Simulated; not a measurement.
Theory: DFT PBE, scalar-relativistic, plane waves, PAW. All cells share a 420 eV cutoff and Γ-centred k meshes spaced at most about 0.3 Å⁻¹ (about 0.25 or finer for metals, 2π included). No spin polarisation.

These are static total energies at zero pressure.

Two relaxed structures of GaAs₂:

A. Space group Pa-3 (No. 205), cubic, a = 6.324 Å. Ga has 6 As at 2.66 Å; around As lie 1 As at 2.40 Å and 3 Ga at 2.66 Å.

B. Space group P-3m1 (No. 164), trigonal, a = 3.931 Å, c = 11.425 Å. Ga has 3 As at 2.45 Å, 1 As at 2.82 Å and 3 Ga at 2.96 Å; As on its first site is surrounded by 3 As at 2.62 Å; As on its second site is surrounded by 3 Ga at 2.45 Å and 1 Ga at 2.82 Å.

Question: Which form is favoured at zero pressure, and by what margin per atom?

Answer: B is lower, by 44 meV/atom. A has the pyrite type, space group Pa-3 (No. 205), 21.1 Å³/atom and no gap on its mesh; B has space group P-3m1 (No. 164), 25.5 Å³/atom and no gap. Counting As atoms around Ga (those within 1.25 times the shortest such distance or 1.15 times the sum of covalent radii, 1.27 where that leaves under three; a plus sign parts nearer from farther groups), A has Ga 6 and B has Ga 3+1. A holds As–As pairs (shortest 2.40 Å); B holds As–As nets (shortest 2.62 Å). Both come from invented guesses.

Weakly bound directions are ill-defined at this level, which has no dispersion term (P-3m1), and this can change margins and order among such cells. Cells relaxed within their symmetry can be saddle points.
